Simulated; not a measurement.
**K$_{2}$TlAg: reading a single point**

```yaml
crystal:
  lattice:
    - [5.03172, 4.01075, -0.05975]
    - [5.08708, -4.08052, 0.01422]
    - [0.02729, 0.05587, -6.04081]
  atoms:
    - { symbol: Tl, position: [0.19300, 0.76611, 0.80254] }
    - { symbol: Tl, position: [0.76500, 0.23728, 0.26727] }
    - { symbol: Ag, position: [0.49959, 0.44838, 0.99201] }
    - { symbol: Ag, position: [0.47777, 0.47537, 0.50799] }
    - { symbol: K, position: [0.70100, 0.97627, 0.72418] }
    - { symbol: K, position: [0.33001, 0.00332, 0.24915] }
    - { symbol: K, position: [0.04412, 0.66981, 0.29130] }
    - { symbol: K, position: [0.02050, 0.33252, 0.72917] }
```

Single point with PBEsol, no spin polarisation. Cutoff 420 eV, PAW datasets, 3×3×3 (shifted by 0.5, 0, 0.5 steps) k mesh, fermi-dirac filling (width 0.1 eV).

Problem. Which atom feels the largest force, and which way?

Solution. The largest is on Tl2: 1.83 eV/Å, components (0.36, 1.74, 0.44). It makes 159° with the line to a nearest neighbour, Ag4 at 2.56 Å, pointing away from it.

Problem. What happens at the Fermi level?

Solution. It is a metal, with about 5.6 states/eV a cell as the mean within 0.25 eV of the Fermi level, mostly Tl p (78 %).

Problem. Is the cell too large or too small?

Solution. The pressure is 3.9 GPa (compression positive), so with the atoms held at these fractions the cell would first expand; the forces are large, so a full relaxation may end otherwise. The principal stresses 3.1, 4.0, 4.7 GPa differ, so its shape would change too.

Problem. What is the formation energy?

Solution. 0.15 eV an atom against the elements' usual phases (free molecules for gases, crystals otherwise, with no correction for O₂ or N₂), so at this geometry it isn't bound against them. Relaxing would lower it.

Origin: a cell with some sites substituted, so it need not be a known compound. Caveats: the k mesh is coarse if the cell is a metal; atoms or cell far from equilibrium.

It took 69 s on 2 threads of Arm Neoverse N1 (shared host), peak memory 0.61 GiB, starting from a saved density. The time holds forces, stress, Bader, DOS, ELF.
